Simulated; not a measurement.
# 5 guesses for TmF and where they end

Level of theory: DFT PBE, scalar-relativistic, plane waves, PAW, and for the lanthanide a 4f-in-core norm-conserving potential. Settings: cutoff 690 eV, Γ-centred meshes spaced at most about 0.3 Å⁻¹, and about 0.25 Å⁻¹ or finer for metals (2π included), Gaussian smearing. No spin polarisation in the final relaxations.

Each guess was relaxed in cell and atoms at zero pressure, within the symmetry of its start. Temperature and zero-point effects are left out. Coordination counts F atoms around Tm (those within 1.25 times the shortest such distance or 1.15 times the sum of covalent radii, 1.27 where that leaves under three).

```
guess    made from  start group  V start (Å³/atom)                 end group  V end (Å³/atom)  coordination at the end  gap on mesh (eV)  E over the lowest end (meV/atom)
    1  random cell       P4/mmm               21.9                    P4/mmm             25.0                     Tm 2                 0                                 0
    2    TbSm type        P-6m2               22.6  P-6m2 (tungsten carbide)             17.6                     Tm 6                 0                               378
    3    DyIn type        Pm-3m               18.1  Pm-3m (caesium chloride)             17.8                     Tm 8                 0                               926
    4      VO type        Fm-3m               14.4                         ?                ?                        ?                 ?                                 ?
    5     GdO type        F-43m               19.1       F-43m (zinc blende)             19.8                     Tm 4              0.30                                74
```

Guess 4 as it starts:

```yaml
crystal:
  lattice:
    - [0.00000, 2.43055, 2.43055]
    - [2.43055, 0.00000, 2.43055]
    - [2.43055, 2.43055, 0.00000]
  atoms:
    - { symbol: Tm, position: [0.50000, 0.50000, 0.50000] }
    - { symbol: F, position: [0.00000, 0.00000, 0.00000] }
```

Question: Fill in the missing row: what does this guess relax into, and where does it rank?

Answer: It ends in the rock salt type, space group Fm-3m (No. 225), with a = 5.129 Å, 16.9 Å³/atom and no gap. It lies 0.46 eV/atom over the lowest end, above guess 2 and below guess 3. Counting F atoms around Tm, this end has Tm 6 and the lowest (guess 1) has Tm 2.

```cif
data_structure
_symmetry_space_group_name_H-M 'P 1'
_symmetry_Int_Tables_number 1
_cell_length_a 3.6270
_cell_length_b 3.6270
_cell_length_c 3.6270
_cell_angle_alpha 60.000
_cell_angle_beta 60.000
_cell_angle_gamma 60.000
_cell_volume 33.74
loop_
_atom_site_label
_atom_site_type_symbol
_atom_site_fract_x
_atom_site_fract_y
_atom_site_fract_z
_atom_site_occupancy
Tm1 Tm 0.50000 0.50000 0.50000 1
F1 F 0.00000 0.00000 0.00000 1
```

Energies over the elements count from the elements' standard structures at the same level (F₂ as a molecule), with no fitted energy shifts.

Question: Is the lowest end bound against the elements?

Answer: Yes: its formation energy is −2.32 eV/atom. A negative formation energy is needed for stability but isn't enough: competing phases decide.

Kohn–Sham gaps at this level usually fall short of measured ones. Cells relaxed within their symmetry can be saddle points. A lower structure may well exist outside this small set. Some types were kept out of the candidates beforehand, so the set may lack a known form.

The lanthanide is trivalent by construction, without f bands, f moments or other valences. The reference runs of the other elements, and any phases without the lanthanide, used 420 eV, which shifts energies against them by under 10 meV/atom. The lanthanide's reference is the lowest of its hcp, dhcp and fcc cells.

Run times: 5 of the runs behind this (PBE cell relaxation; inputs of 2 atoms) took 70 s to 3.1 min of wall time each (median 1.9 min), on one thread of Intel Xeon at 2.5 GHz (Skylake/Cascade Lake). Launch command: `dft run input.yaml --threads 1 --pin off --max-ram 2560MiB --backend cpu --events-out ev --progress --plain --runs-dir out`. The hosts were shared with other jobs. The program was a development build.
